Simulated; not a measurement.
YbGa₂Rh₂: input and output

input.yaml

```yaml
crystal:
  lattice:
    - [0.003001, 4.150797, -0.070508]
    - [4.138517, 0.003001, 0.016639]
    - [2.050145, 2.164252, -5.015306]
  atoms:
    - { symbol: Ga, position: [0.39564, 0.366421, 0.233875] }
    - { symbol: Ga, position: [0.58627, 0.633591, 0.76212] }
    - { symbol: Yb, position: [0.015805, 0.002933, 0.976199] }
    - { symbol: Rh, position: [0.754367, 0.209755, 0.523516] }
    - { symbol: Rh, position: [0.248418, 0.754513, 0.505977] }
kpoints:
  mp_grid: { grid: [5, 5, 4], shift: [0.0, 0.0, 0.5] }
magnetization:
  spin_polarized: false
scf:
  occupations: { method: cold, width: 0.1039 }
  lower_state_search: "off"
  max_iter: 200
hamiltonian:
  pseudopotentials: { kind: paw }
  xc: pbe
basis:
  ecutwfc: 420
  fft_grid_basis: typed
output:
  forces: true
  stress: true
  eigenvalues: true
  bader: true
  populations: true
  elf: true
  write_potential: true
  volumetric_format: npy
  dos:
    e_range: [-12, 8]
    de: 0.05
    projected: { site_lists: { Ga: [Ga], Rh: [Rh], Yb: [Yb] } }
checkpoint:
  read: saved_state
```

The run starts from an earlier solution of this cell. 

Excerpt of what it printed:

```
Yb: projections on atomic orbitals take those of the free atom [Kr 4d10] 4f14 5s2 5p6 5d0 6s2, of charge +0.00 (hamiltonian.pseudopotentials.projection_atoms); the dataset's partial waves leave at most 1.5e-4 of an orbital's norm unspanned inside its sphere
Pseudopotentials: kind: paw
Pseudopotential: Ga, paw, valence charge 13, recommended cutoff 420 eV (normal), Ga.paw
Pseudopotential: Yb, paw, valence charge 24, recommended cutoff 420 eV (normal), Yb.paw
Pseudopotential: Rh, paw, valence charge 17, recommended cutoff 420 eV (normal), Rh.paw
Functional definition: PBE
  exchange = pbe_x(kappa = kappa, mu = beta*pi^2/3)
  correlation = pbe_c(beta = beta)
Crystal: 5 atoms, lattice volume = 85.664 Å³
Basis set: ecut = 420 eV, 1667 PW (Γ), exchange–correlation on 60×60×80 points (8 copies of the dense FFT grid, shifted against one another)
Bands: 51, of which v1, the nominal top of the filled ones, is band 42 counted from 1 (41 counted from 0)
Symmetry: 1 space group operations
Space group: P1 (ITA 1), of the structure as read, at distance tolerance 4.4e-5 Å
k-points: 50 of 100 (time reversal used)
Initial density: read from a saved state, or passed on in memory by an earlier SCF of this step, an earlier step, the calling program or the single point that the run made first
Functional: x = pbe(κ = 0.804, μ = 0.2195), c = pbe(β = 0.0667)
Free energy (F): -34169.7172 eV
Harris-Foulkes:  -34169.7172 eV  (|F-HF|=3.93e-8)
Internal energy: -34169.8653 eV  (E = F + TS)
E sigma→0 (E₀):  -34169.7666 eV
Entropy (-TS):   0.1481 eV (29.628 meV/atom)
Fermi energy:    15.7404 eV
Step filling:    the computed levels leave a gap of 0.0015 eV = 0.0 smearing widths at the electron count; against every level under it full and every level over it empty, smearing changes F+E_penalty+E_count by +67.735 meV and its σ→0 estimate by +18.355 meV
--- Per-component energies (eV) ---
  E_band       = -152.6849
  E_kinetic    = 1747.5847
  E_local      = -12568.8211  (includes V_loc(G=0)·N_el)
  E_nonlocal   = 2099.8190
  E_hartree    = 5344.3217
  E_xc         = -752.6182
  E_vxc        = -886.0087  (∫ρ·V_xc dr)
  E_paw        = -18497.3269  (= ΣΔE_a)
  E_vpaw       = -1233.9005  (= ΣTr[D̂ρ^β])
  E_aug_tail   = 0.0016  (compensation charges beyond the density's cutoff)
  E_ewald      = -11542.8261
  E_smearing   = 0.1481  (= −TS)
--- Forces (eV/Å), atoms counted from 1 ---
  atom   1  Ga     0.6790     0.3018    -1.2309
  atom   2  Ga    -2.2332     1.0499    -0.2606
  atom   3  Yb     0.2370    -0.3113    -0.4264
  atom   4  Rh     2.6302    -0.4223     1.5870
  atom   5  Rh    -1.3129    -0.6180     0.3309
--- Stress (GPa, compression-positive) ---
       10.5812      -0.1859       5.5340
       -0.1859       5.7361       0.6502
        5.5339       0.6502       9.1844
  P = ⅓ Tr σ = 8.5006 GPa (85.006 kbar)
--- Löwdin populations: 5 sites ---
  site symbol       q [e]
     0     Ga     13.2201
     1     Ga     13.2339
     2     Yb     23.8786
     3     Rh     16.7506
     4     Rh     16.7477
  spilling = 0.0020 (of n_electrons = 84.0000)
--- Bader charges: 5 sites ---
  site symbol  charge [e]  shift [e]
     0     Ga      0.0375     0.0001
     1     Ga      0.0892     0.0025
     2     Yb      1.3938     0.0000
     3     Rh     -0.7623     0.0017
     4     Rh     -0.7582     0.0007
```

Absolute energies hang on the potentials; compare differences alone.

Origin: a cell with some sites substituted, so it need not be a known compound. Caveats: no spin polarisation, so a magnetic state may lie lower; the k mesh is coarse if the cell is a metal; atoms or cell far from equilibrium; f levels without a U or exact exchange are poorly placed.

The run behind this (5 atoms in its input) needed 2 min of wall time on 2 threads (processor not recorded). The program was a development build.
